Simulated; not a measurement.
# ZnCdSe2 (ordered alloy on wurtzite lattice): optical response by level, part 2 of 3

How does ZnCdSe2 (ordered alloy on wurtzite lattice) absorb light if electrons and holes don't interact? Plan: HSE06 for the gap; optics with PBE on 6×6×4; optics with PBE and scissors to the HSE06 gap on 6×6×4; optics with PBE with spin-orbit coupling on 6×6×2.

Plane waves, PAW; no local fields, no excitons.

## Step 3: Optics, PBE

The input, input.yaml:

```yaml
crystal:
  lattice:
    - [4.1543431655, 0.0, 0.0]
    - [-2.0771715827, 3.5977667174, 0.0]
    - [0.0, 0.0, 6.8821838233]
  atoms:
    - { symbol: Zn, position: [0.3333333333, 0.6666666667, -0.0011288003] }
    - { symbol: Cd, position: [0.6666666667, 0.3333333333, 0.5058625943] }
    - { symbol: Se, position: [0.3333333333, 0.6666666667, 0.3549225757] }
    - { symbol: Se, position: [0.6666666667, 0.3333333333, 0.8903436303] }
kpoints:
  mp_grid: { grid: [6, 6, 4] }
hamiltonian:
  xc: pbe
scf:
  occupations: { method: fixed }
output:
  optics:
    e_range: [0, 12]
    de: 0.05
    sigma: 0.1
    bands: { spectra_wanted_up_to: 12 }
```

Command:

```console
$ dft run input.yaml --threads 4 --pin off --max-ram 3686MiB --backend cpu --events-out ev --progress --plain --runs-dir out
```

Standard output:

```text
Warning: RAYON_NUM_THREADS=4 ignored (pool sized by the plan → 4); use --threads N
Engine: dft, aarch64-unknown-linux-gnu
Pseudopotentials: kind: paw
Pseudopotential: Zn, paw, valence charge 12, recommended cutoff 420 eV (normal), Zn.paw
Pseudopotential: Cd, paw, valence charge 20, recommended cutoff 420 eV (normal), Cd.paw
Pseudopotential: Se, paw, valence charge 16, recommended cutoff 420 eV (normal), Se.paw
Functional definition: PBE
  parameter kappa = 0.804
  parameter beta = 0.06672455060314922
  exchange = pbe_x(kappa = kappa, mu = beta*pi^2/3)
  correlation = pbe_c(beta = beta)
Crystal: 4 atoms, lattice volume = 102.864 Å³
Basis set: ecut = 420 eV, 1985 PW (Γ)
Bands: 39, of which v1, the nominal top of the filled ones, is band 32 counted from 1 (31 counted from 0)
Symmetry: 6 space group operations
Space group: P3m1 (ITA 156), of the structure as read, at distance tolerance 4.7e-5 Å
k-points: 24 of 144 (time reversal used)
Non-local potential: Zn, projectors of the file, l = 0: 2, l = 1: 2, l = 2: 3, l = 3: 1
Non-local potential: Cd, projectors of the file, l = 0: 3, l = 1: 2, l = 2: 2, l = 3: 1
Non-local potential: Se, projectors of the file, l = 0: 2, l = 1: 2, l = 2: 3, l = 3: 1
PAW form: soft (Blöchl's): semilocal exchange-correlation on the pseudo side does not see the compensation charge
PAW one-centre angular grid: Zn, 590 points (default); XC on 64 Gauss nodes
PAW one-centre angular grid: Cd, 590 points (default); XC on 64 Gauss nodes
PAW one-centre angular grid: Se, 590 points (default); XC on 64 Gauss nodes
Initial density: superposition of atomic densities (neutral atoms: chi_scale 0, normalization atom), corrected by the library's trained network
Initial wavefunctions: pseudopotential atomic-orbital guess
Functional: x = pbe(κ = 0.804, μ = 0.2195149727645171), c = pbe(β = 0.06672455060314922)
SCF iter   1: F=—  HF=-22514.198714 eV  |F-HF|=—  |Δ(HF+E_count)|=         —  Δρ=7.98e-4  dr2=1.37e-3  ethr=1.77e-3  ⟨swp⟩=5.0  Hψ=2968  notcnv=0  defer=116
preconditioner: auto → Resta (q_TF=auto, 2.521 Å⁻¹)  ε∞=4.6  [insulator: Δε(μ)=0.694 eV  Ē_g=11.586 eV  n_scr=22 (ndim 8)  ℏωp=22.0 eV  f_vac=0.163  ε∞_Penn≈4.6]
SCF iter   2: F=—  HF=-22514.199664 eV  |F-HF|=—  |Δ(HF+E_count)|=   9.50e-4  Δρ=4.94e-4  dr2=4.38e-4  ethr=2.13e-6  ⟨swp⟩=2.2  Hψ=1836  notcnv=0  defer=120
SCF iter   3: F=—  HF=-22514.199706 eV  |F-HF|=—  |Δ(HF+E_count)|=   4.20e-5  Δρ=3.58e-4  dr2=1.06e-4  ethr=6.85e-7  ⟨swp⟩=2.0  Hψ=1347  notcnv=0  defer=120
SCF iter   4: F=—  HF=-22514.199676 eV  |F-HF|=—  |Δ(HF+E_count)|=   2.98e-5  Δρ=1.18e-4  dr2=1.85e-5  ethr=1.65e-7  ⟨swp⟩=2.0  Hψ=1151  notcnv=0  defer=87
SCF iter   5: F=—  HF=-22514.199678 eV  |F-HF|=—  |Δ(HF+E_count)|=   2.23e-6  Δρ=5.45e-5  dr2=6.00e-6  ethr=2.89e-8  ⟨swp⟩=2.0  Hψ=1122  notcnv=0  defer=49
SCF iter   6: F=—  HF=-22514.199688 eV  |F-HF|=—  |Δ(HF+E_count)|=   9.29e-6  Δρ=2.10e-5  dr2=5.32e-7  ethr=9.38e-9  ⟨swp⟩=2.0  Hψ=1319  notcnv=0  defer=49
SCF iter   7: F=—  HF=-22514.199688 eV  |F-HF|=—  |Δ(HF+E_count)|=   3.01e-7  Δρ=8.19e-6  dr2=7.27e-8  ethr=8.31e-10  ⟨swp⟩=2.0  Hψ=1631  notcnv=0  defer=49
SCF iter   8: F=—  HF=-22514.199688 eV  |F-HF|=—  |Δ(HF+E_count)|=   1.43e-7  Δρ=2.68e-6  dr2=7.64e-9  ethr=1.14e-10  ⟨swp⟩=2.0  Hψ=1439  notcnv=0  defer=49
SCF iter   9: F=—  HF=-22514.199688 eV  |F-HF|=—  |Δ(HF+E_count)|=   1.10e-8  Δρ=8.23e-7  dr2=8.49e-10  ethr=1.19e-11  ⟨swp⟩=2.0  Hψ=1535  notcnv=0  defer=49
SCF iter  10: F=—  HF=-22514.199688 eV  |F-HF|=—  |Δ(HF+E_count)|=   1.49e-9  Δρ=2.84e-7  dr2=9.24e-11  ethr=1.33e-12  ⟨swp⟩=2.0  Hψ=1439  notcnv=0  defer=49
SCF iter  11: F=—  HF=-22514.199688 eV  |F-HF|=—  |Δ(HF+E_count)|=  2.11e-10  Δρ=8.15e-8  dr2=1.23e-11  ethr=1.00e-12  ⟨swp⟩=2.1  Hψ=1086  notcnv=0  defer=49
SCF iter  12: F=-22514.199688 eV  HF=-22514.199688 eV  |F-HF|=3.64e-12  |Δ(HF+E_count)|=    0.00e0  Δρ=5.65e-8  dr2=3.16e-12  ethr=1.00e-12  ⟨swp⟩=8.6  Hψ=3854  notcnv=0
SCF 1 converged in 12 iterations: F = -22514.199688 eV  dr2 = 3.16e-12
NSCF: frozen V_eff on 24 k-points
Optics k sum: 0 of 24 k-points
[...]
output.optics: what the bands over the 59 summed would add to eps1, eps2 and the energy-loss function is held between a lower and an upper bound (8 Lanczos steps). eps1, eps2 and their loss function (loss_summed_bands) are given on every row as the summed bands alone make them. Along an axis, on a row where the two bounds hold the loss function to about 1 % of the greater of itself and 0.5 % of |1/eps|, its cell (loss_completed) is given, with the completed eps1 and eps2 that it is formed of (a cell that is left empty reads nan in the table and null in the record). The two bounds hold it so along every axis on all 241 rows up to 12.000 eV. The run works to bound the rows up to 12.000 eV and no higher ones: a peak of the loss function over that energy may be left empty with no warning. To have the run work for it, set output.optics.bands.spectra_wanted_up_to to a higher energy. perfect_screening_sum, loss_f_sum_n_eff and, beside carriers, perfect_screening_limit are those of loss_summed_bands: over the bounded function the two sums would run over rows that are not all bounded, and lack what the bands left out lay past the top of the energy grid. Bounded is said of the bands left out alone, which are those that the basis at basis.ecutwfc holds: it says nothing of that cutoff, of the k-point mesh, of what the sum inside its cells errs by (eps2_relative_error), of the factors of all_electron_strengths, nor of how far the SCF is converged. The bands left out are taken at the k-points, and what their mean over the points' cells stands off that by is in neither bound: the run's estimate of it, which the test of a row counts in, is 0.06 % of |eps| at the most among the values given; where the mean stood off by over 0.5 % the points' spread read 0.1 to 3 times that
SCF converged after 12 iterations
Free energy (F): -22514.199688 eV
Harris-Foulkes:  -22514.199688 eV  (|F-HF|=3.64e-12)
Internal energy: -22514.199688 eV  (E = F + TS)
E sigma→0 (E₀):  -22514.199688 eV
Fermi energy:    7.120675 eV
--- Per-component energies (eV) ---
  E_band       = -1278.777659
  E_kinetic    = 873.497253
  E_local      = -10862.031487  (includes V_loc(G=0)·N_el)
  E_nonlocal   = -543.437126
  E_hartree    = 5111.665338
  E_xc         = -522.207984
  E_vxc        = -469.780460  (∫ρ·V_xc dr)
  E_paw        = -9734.597219  (= ΣΔE_a)
  E_vpaw       = -500.354901  (= ΣTr[D̂ρ^β])
  E_aug_tail   = -0.001522  (compensation charges beyond the density's cutoff)
  E_ewald      = -6837.086940
  E_smearing   = -0.000000  (= −TS)
  E_closure    = 0.000000  (closes the sum)
  Σ components = -22514.199688   (vs F -22514.199688, Δ=0.00e0)
--- Band table (eV; the first three rows and the last of 24) ---
  k-point 0: bands = ["-94.5751", "-55.6467", "-55.6467", "-55.6414", "-39.8410", "-39.8410", "-39.8363", "-39.8348", "-39.8348", "-39.5651", "-39.5563", "-39.5563", "-39.5368", "-39.5368", "-5.8309", "-5.2203", "-0.8300", "-0.8300", "-0.6373", "-0.5122", "-0.5122", "0.6012", "0.6012", "0.8308", "0.8615", "0.8615", "2.2528", "6.1569", "6.1569", "6.8652", "7.1207", "7.1207", "7.8351", "9.4272", "12.7736", "12.7736", "12.9631", "14.2762", "14.2762"]
  k-point 1: bands = ["-94.5751", "-55.6467", "-55.6467", "-55.6414", "-39.8410", "-39.8410", "-39.8363", "-39.8348", "-39.8348", "-39.5651", "-39.5563", "-39.5563", "-39.5368", "-39.5368", "-5.7681", "-5.2927", "-0.8302", "-0.8302", "-0.6976", "-0.5130", "-0.5130", "0.6014", "0.6014", "0.7094", "0.8613", "0.8613", "2.8395", "5.6513", "6.2428", "6.2428", "7.0128", "7.0128", "8.7927", "9.6288", "12.5479", "12.8559", "12.8559", "13.9970", "13.9970"]
  k-point 2: bands = ["-94.5751", "-55.6467", "-55.6467", "-55.6413", "-39.8410", "-39.8410", "-39.8363", "-39.8348", "-39.8348", "-39.5651", "-39.5563", "-39.5563", "-39.5368", "-39.5368", "-5.6759", "-5.3946", "-0.8304", "-0.8304", "-0.7545", "-0.5138", "-0.5138", "0.6017", "0.6017", "0.6318", "0.8612", "0.8612", "4.0263", "4.2131", "6.3616", "6.3616", "6.8723", "6.8723", "9.1909", "10.0136", "12.3280", "12.9891", "12.9891", "13.6956", "13.6956"]
  k-point 23: bands = ["-94.5751", "-55.6470", "-55.6470", "-55.6413", "-39.8410", "-39.8410", "-39.8362", "-39.8348", "-39.8348", "-39.5651", "-39.5564", "-39.5563", "-39.5367", "-39.5367", "-5.1335", "-5.1024", "-0.7472", "-0.5877", "-0.5705", "-0.5221", "-0.2220", "0.6997", "0.7914", "0.8072", "0.8486", "1.0402", "2.3834", "2.9316", "4.1600", "4.6672", "5.7240", "5.8760", "10.6185", "10.8179", "12.5559", "13.1645", "13.1717", "14.1838", "15.5820"]
```

It took 3.4 min on 4 threads of Arm Neoverse V1, shared host; peak memory 1 GiB.

optics.tsv begins:

```
# eps_inf(xx yy zz) = 7.811814 7.811814 7.980925
# eps_inf_bands = all
# eps_inf_summed_bands(xx yy zz) = 7.680170 7.680170 7.849619
# eps_inf_completed(xx yy zz) = 7.811814 7.811814 7.980925
# eps2_relative_error = 0.0007
# eps_inf_relative_error = 0.0038
# f_sum_n_eff(xx yy zz) = 20.401435 20.401435 20.427374 of n_electrons = 64.000000
# n_bands = 59
# n_bands_set_by = photon_energy
# valid_up_to_ev = 19.959429
# least_direct_gap_ev = 7.144286e-1 at k(fractional) = 0.000000 0.000000 0.000000, k_point = 0, channel = 0, bands = 31 32 (counted from 0)
```

The dielectric function from optics.tsv (yy equals xx), one row in 8 (narrow peaks fall between the rows):

```
E (eV)  ε₂ xx  ε₂ zz  ε₁ xx  ε₁ zz
  0.50   0.00   0.00   7.97   8.04
  0.90   1.07   0.16   8.40   8.81
  1.30   1.38   1.44   7.91   8.79
  1.70   1.46   1.81   7.93   8.50
  2.10   1.63   2.03   8.17   8.53
  2.50   2.04   2.30   8.79   8.87
  2.90   3.35   2.79   9.40   9.50
  3.30   4.66   3.72   9.83  10.74
  3.70   7.38   7.10   8.57  12.75
  4.10   7.42  12.78   8.89   8.00
  4.50   9.47  12.52   4.80   3.97
  4.90   8.05   8.71   4.68   0.10
  5.30   7.90   5.59   4.11   0.56
  5.70   7.53   8.50   2.14   4.27
  6.10   8.45   8.99   2.82   0.61
  6.50   8.74   6.37  -0.60   0.23
  6.90   7.55   7.46  -1.41  -0.66
  7.30   6.06   6.89  -1.62  -2.30
  7.70   6.38   4.92  -2.52  -3.22
  8.10   3.99   3.17  -3.05  -2.51
  8.50   2.99   2.89  -2.54  -2.00
  8.90   2.59   2.65  -1.90  -1.45
  9.30   2.43   2.72  -1.72  -1.31
  9.70   2.03   2.26  -1.66  -1.72
 10.10   1.67   1.74  -1.34  -1.52
 10.50   1.52   1.43  -1.14  -1.33
 10.90   1.48   1.34  -1.04  -1.00
 11.30   1.20   1.24  -1.04  -1.05
 11.70   0.96   0.90  -0.79  -0.83
```

Tallest peaks of ε₂ (mean of the periodic axes): 10.6 at 4.40 eV, 8.3 at 4.95 eV, 9.0 at 6.20 eV.

## Step 4: Optics, PBE + 1.01 eV scissors

The scissors of 1.011 eV comes from the difference of HSE06 and PBE direct gaps in separate runs.

input.yaml: that of step 3 with these lines changed.

```diff
@@ -22 +22,2 @@
     bands: { spectra_wanted_up_to: 12 }
+    scissors: 1.011
```

Command:

```console
$ dft run input.yaml --threads 4 --pin off --max-ram 3686MiB --backend cpu --events-out ev --progress --plain --runs-dir out
```

Standard output:

```text
Warning: RAYON_NUM_THREADS=4 ignored (pool sized by the plan → 4); use --threads N
[... 10 set-up lines as earlier in the session ...]
Crystal: 4 atoms, lattice volume = 102.864 Å³
Basis set: ecut = 420 eV, 1985 PW (Γ)
Bands: 39, of which v1, the nominal top of the filled ones, is band 32 counted from 1 (31 counted from 0)
[... 2 set-up lines as earlier in the session ...]
k-points: 24 of 144 (time reversal used)
[... 10 set-up lines as earlier in the session ...]
SCF iter   1: F=—  HF=-22514.198714 eV  |F-HF|=—  |Δ(HF+E_count)|=         —  Δρ=7.98e-4  dr2=1.37e-3  ethr=1.77e-3  ⟨swp⟩=5.0  Hψ=2968  notcnv=0  defer=116
preconditioner: auto → Resta (q_TF=auto, 2.521 Å⁻¹)  ε∞=4.6  [insulator: Δε(μ)=0.694 eV  Ē_g=11.586 eV  n_scr=22 (ndim 8)  ℏωp=22.0 eV  f_vac=0.163  ε∞_Penn≈4.6]
SCF iter   2: F=—  HF=-22514.199664 eV  |F-HF|=—  |Δ(HF+E_count)|=   9.50e-4  Δρ=4.94e-4  dr2=4.38e-4  ethr=2.13e-6  ⟨swp⟩=2.2  Hψ=1836  notcnv=0  defer=120
SCF iter   3: F=—  HF=-22514.199706 eV  |F-HF|=—  |Δ(HF+E_count)|=   4.20e-5  Δρ=3.58e-4  dr2=1.06e-4  ethr=6.85e-7  ⟨swp⟩=2.0  Hψ=1347  notcnv=0  defer=120
SCF iter   4: F=—  HF=-22514.199676 eV  |F-HF|=—  |Δ(HF+E_count)|=   2.98e-5  Δρ=1.18e-4  dr2=1.85e-5  ethr=1.65e-7  ⟨swp⟩=2.0  Hψ=1151  notcnv=0  defer=87
SCF iter   5: F=—  HF=-22514.199678 eV  |F-HF|=—  |Δ(HF+E_count)|=   2.23e-6  Δρ=5.45e-5  dr2=6.00e-6  ethr=2.89e-8  ⟨swp⟩=2.0  Hψ=1122  notcnv=0  defer=49
SCF iter   6: F=—  HF=-22514.199688 eV  |F-HF|=—  |Δ(HF+E_count)|=   9.29e-6  Δρ=2.10e-5  dr2=5.32e-7  ethr=9.38e-9  ⟨swp⟩=2.0  Hψ=1319  notcnv=0  defer=49
SCF iter   7: F=—  HF=-22514.199688 eV  |F-HF|=—  |Δ(HF+E_count)|=   3.01e-7  Δρ=8.19e-6  dr2=7.27e-8  ethr=8.31e-10  ⟨swp⟩=2.0  Hψ=1631  notcnv=0  defer=49
SCF iter   8: F=—  HF=-22514.199688 eV  |F-HF|=—  |Δ(HF+E_count)|=   1.43e-7  Δρ=2.68e-6  dr2=7.64e-9  ethr=1.14e-10  ⟨swp⟩=2.0  Hψ=1439  notcnv=0  defer=49
SCF iter   9: F=—  HF=-22514.199688 eV  |F-HF|=—  |Δ(HF+E_count)|=   1.10e-8  Δρ=8.23e-7  dr2=8.49e-10  ethr=1.19e-11  ⟨swp⟩=2.0  Hψ=1535  notcnv=0  defer=49
SCF iter  10: F=—  HF=-22514.199688 eV  |F-HF|=—  |Δ(HF+E_count)|=   1.49e-9  Δρ=2.84e-7  dr2=9.24e-11  ethr=1.33e-12  ⟨swp⟩=2.0  Hψ=1439  notcnv=0  defer=49
SCF iter  11: F=—  HF=-22514.199688 eV  |F-HF|=—  |Δ(HF+E_count)|=  2.11e-10  Δρ=8.15e-8  dr2=1.23e-11  ethr=1.00e-12  ⟨swp⟩=2.1  Hψ=1086  notcnv=0  defer=49
SCF iter  12: F=-22514.199688 eV  HF=-22514.199688 eV  |F-HF|=3.64e-12  |Δ(HF+E_count)|=    0.00e0  Δρ=5.65e-8  dr2=3.16e-12  ethr=1.00e-12  ⟨swp⟩=8.6  Hψ=3854  notcnv=0
SCF 1 converged in 12 iterations: F = -22514.199688 eV  dr2 = 3.16e-12
NSCF: frozen V_eff on 24 k-points
Optics k sum: 0 of 24 k-points
[...]
output.optics: what the bands over the 57 summed would add to eps1, eps2 and the energy-loss function is held between a lower and an upper bound (8 Lanczos steps). eps1, eps2 and their loss function (loss_summed_bands) are given on every row as the summed bands alone make them. Along an axis, on a row where the two bounds hold the loss function to about 1 % of the greater of itself and 0.5 % of |1/eps|, its cell (loss_completed) is given, with the completed eps1 and eps2 that it is formed of (a cell that is left empty reads nan in the table and null in the record). The two bounds hold it so along every axis on all 241 rows up to 12.000 eV. The run works to bound the rows up to 12.000 eV and no higher ones: a peak of the loss function over that energy may be left empty with no warning. To have the run work for it, set output.optics.bands.spectra_wanted_up_to to a higher energy. perfect_screening_sum, loss_f_sum_n_eff and, beside carriers, perfect_screening_limit are those of loss_summed_bands: over the bounded function the two sums would run over rows that are not all bounded, and lack what the bands left out lay past the top of the energy grid. Bounded is said of the bands left out alone, which are those that the basis at basis.ecutwfc holds: it says nothing of that cutoff, of the k-point mesh, of what the sum inside its cells errs by (eps2_relative_error), of the factors of all_electron_strengths, nor of how far the SCF is converged. The bands left out are taken at the k-points, and what their mean over the points' cells stands off that by is in neither bound: the run's estimate of it, which the test of a row counts in, is 0.04 % of |eps| at the most among the values given; where the mean stood off by over 0.5 % the points' spread read 0.1 to 3 times that
SCF converged after 12 iterations
Free energy (F): -22514.199688 eV
Harris-Foulkes:  -22514.199688 eV  (|F-HF|=3.64e-12)
Internal energy: -22514.199688 eV  (E = F + TS)
E sigma→0 (E₀):  -22514.199688 eV
Fermi energy:    7.120675 eV
--- Per-component energies (eV) ---
  E_band       = -1278.777659
  E_kinetic    = 873.497253
  E_local      = -10862.031487  (includes V_loc(G=0)·N_el)
  E_nonlocal   = -543.437126
  E_hartree    = 5111.665338
  E_xc         = -522.207984
  E_vxc        = -469.780460  (∫ρ·V_xc dr)
  E_paw        = -9734.597219  (= ΣΔE_a)
  E_vpaw       = -500.354901  (= ΣTr[D̂ρ^β])
  E_aug_tail   = -0.001522  (compensation charges beyond the density's cutoff)
  E_ewald      = -6837.086940
  E_smearing   = -0.000000  (= −TS)
  E_closure    = 0.000000  (closes the sum)
  Σ components = -22514.199688   (vs F -22514.199688, Δ=0.00e0)
--- Band table (eV; the first three rows and the last of 24) ---
  k-point 0: bands = ["-94.5751", "-55.6467", "-55.6467", "-55.6414", "-39.8410", "-39.8410", "-39.8363", "-39.8348", "-39.8348", "-39.5651", "-39.5563", "-39.5563", "-39.5368", "-39.5368", "-5.8309", "-5.2203", "-0.8300", "-0.8300", "-0.6373", "-0.5122", "-0.5122", "0.6012", "0.6012", "0.8308", "0.8615", "0.8615", "2.2528", "6.1569", "6.1569", "6.8652", "7.1207", "7.1207", "7.8351", "9.4272", "12.7736", "12.7736", "12.9631", "14.2762", "14.2762"]
  k-point 1: bands = ["-94.5751", "-55.6467", "-55.6467", "-55.6414", "-39.8410", "-39.8410", "-39.8363", "-39.8348", "-39.8348", "-39.5651", "-39.5563", "-39.5563", "-39.5368", "-39.5368", "-5.7681", "-5.2927", "-0.8302", "-0.8302", "-0.6976", "-0.5130", "-0.5130", "0.6014", "0.6014", "0.7094", "0.8613", "0.8613", "2.8395", "5.6513", "6.2428", "6.2428", "7.0128", "7.0128", "8.7927", "9.6288", "12.5479", "12.8559", "12.8559", "13.9970", "13.9970"]
  k-point 2: bands = ["-94.5751", "-55.6467", "-55.6467", "-55.6413", "-39.8410", "-39.8410", "-39.8363", "-39.8348", "-39.8348", "-39.5651", "-39.5563", "-39.5563", "-39.5368", "-39.5368", "-5.6759", "-5.3946", "-0.8304", "-0.8304", "-0.7545", "-0.5138", "-0.5138", "0.6017", "0.6017", "0.6318", "0.8612", "0.8612", "4.0263", "4.2131", "6.3616", "6.3616", "6.8723", "6.8723", "9.1909", "10.0136", "12.3280", "12.9891", "12.9891", "13.6956", "13.6956"]
  k-point 23: bands = ["-94.5751", "-55.6470", "-55.6470", "-55.6413", "-39.8410", "-39.8410", "-39.8362", "-39.8348", "-39.8348", "-39.5651", "-39.5564", "-39.5563", "-39.5367", "-39.5367", "-5.1335", "-5.1024", "-0.7472", "-0.5877", "-0.5705", "-0.5221", "-0.2220", "0.6997", "0.7914", "0.8072", "0.8486", "1.0402", "2.3834", "2.9316", "4.1600", "4.6672", "5.7240", "5.8760", "10.6185", "10.8179", "12.5559", "13.1645", "13.1717", "14.1838", "15.5820"]
```

It took 3.1 min on 4 threads of Arm Neoverse V1, shared host; peak memory 1 GiB.

optics.tsv begins:

```
# eps_inf(xx yy zz) = 6.444700 6.444700 6.627436
# eps_inf_bands = all
# eps_inf_summed_bands(xx yy zz) = 6.309446 6.309446 6.492468
# eps_inf_completed(xx yy zz) = 6.444700 6.444700 6.627436
# eps2_relative_error = 0.0007
# eps_inf_relative_error = 0.0039
# f_sum_n_eff(xx yy zz) = 19.989343 19.989343 20.019037 of n_electrons = 64.000000
# n_bands = 57
# n_bands_set_by = photon_energy
# valid_up_to_ev = 19.399591
# least_direct_gap_ev = 7.144286e-1 at k(fractional) = 0.000000 0.000000 0.000000, k_point = 0, channel = 0, bands = 31 32 (counted from 0)
```

The dielectric function from optics.tsv (yy equals xx), one row in 8 (narrow peaks fall between the rows):

```
E (eV)  ε₂ xx  ε₂ zz  ε₁ xx  ε₁ zz
  1.50   0.00   0.00   7.09   7.15
  1.90   1.05   0.13   7.69   8.01
  2.30   1.38   1.42   7.28   8.14
  2.70   1.45   1.80   7.36   7.92
  3.10   1.63   2.03   7.66   8.01
  3.50   2.02   2.29   8.32   8.38
  3.90   3.32   2.78   9.00   9.05
  4.30   4.59   3.68   9.45  10.31
  4.70   7.33   6.93   8.36  12.37
  5.10   7.25  12.80   8.54   7.87
  5.50   9.52  12.52   4.63   3.80
  5.90   7.98   8.83   4.43  -0.19
  6.30   7.82   5.71   3.83   0.21
  6.70   7.59   8.34   1.87   4.17
  7.10   8.37   8.97   2.62   0.45
  7.50   8.86   6.35  -0.78  -0.05
  7.90   7.58   7.48  -1.57  -0.83
  8.30   6.08   6.91  -1.83  -2.45
  8.70   6.41   4.96  -2.61  -3.39
  9.10   4.02   3.19  -3.24  -2.71
  9.50   3.01   2.91  -2.72  -2.17
  9.90   2.59   2.65  -2.05  -1.61
 10.30   2.44   2.70  -1.85  -1.45
 10.70   2.04   2.27  -1.79  -1.86
 11.10   1.67   1.75  -1.47  -1.66
 11.50   1.52   1.45  -1.27  -1.47
 11.90   1.48   1.34  -1.15  -1.13
```

Tallest peaks of ε₂ (mean of the periodic axes): 10.6 at 5.45 eV, 8.3 at 5.95 eV, 9.0 at 7.20 eV.

[end of part 2 of 3]
